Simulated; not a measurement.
ZrSb3 polymorphs, one row open

Method: DFT PBE, scalar-relativistic, plane waves, PAW. All cells share a 420 eV cutoff and Γ-centred k meshes spaced at most about 0.3 Å⁻¹ (about 0.25 or finer for metals, 2π included). No spin polarisation.

Temperature and zero-point effects are left out. Rows are sorted by volume; energies count from the lowest form computed. Coordination counts Sb atoms around Zr (those within 1.25 times the shortest such distance or 1.15 times the sum of covalent radii; a plus sign parts nearer from farther groups).

```csv
row,form,source,atoms,coordination,V (Å³/atom),gap on mesh (eV),ΔE (meV/atom)
1,"A15 type, Pm-3n",invented,8,Zr 12,24.9,0,54
2,"BiF3 (D0_3) type, Fm-3m",invented,4,Zr 8+6,25.3,0,254
3,"Cu3Au (L1_2) type, Pm-3m",invented,4,Zr 12,25.4,0,?
4,"Ni3Sn (D0_19) type, P6_3/mmc",invented,8,Zr 12,25.4,0,106
5,"anti-Na3As type, P6_3/mmc",invented,8,Zr 5+6,26.7,0,0
```

The cell of row 3:

```
Zr Sb
1.0
     4.66610    0.00000    0.00000
     0.00000    4.66610    0.00000
     0.00000    0.00000    4.66610
Zr Sb
1 3
Direct
  0.00000 0.00000 0.00000
  0.00000 0.50000 0.50000
  0.50000 0.00000 0.50000
  0.50000 0.50000 0.00000
```

Q: Estimate the missing energy, and say where the row ranks.

A: 216 meV/atom, which puts it above row 4 and below row 2. Counting Sb atoms around Zr, row 3 has Zr 12 and the lowest form (row 5) has Zr 5+6.

An observed structure of this formula, if there is one, may be missing.

These runs have no spin–orbit coupling, which can matter for Sb. Cells relaxed within their symmetry can be saddle points. Some types were kept out of the candidates beforehand, so the set may lack a known form.
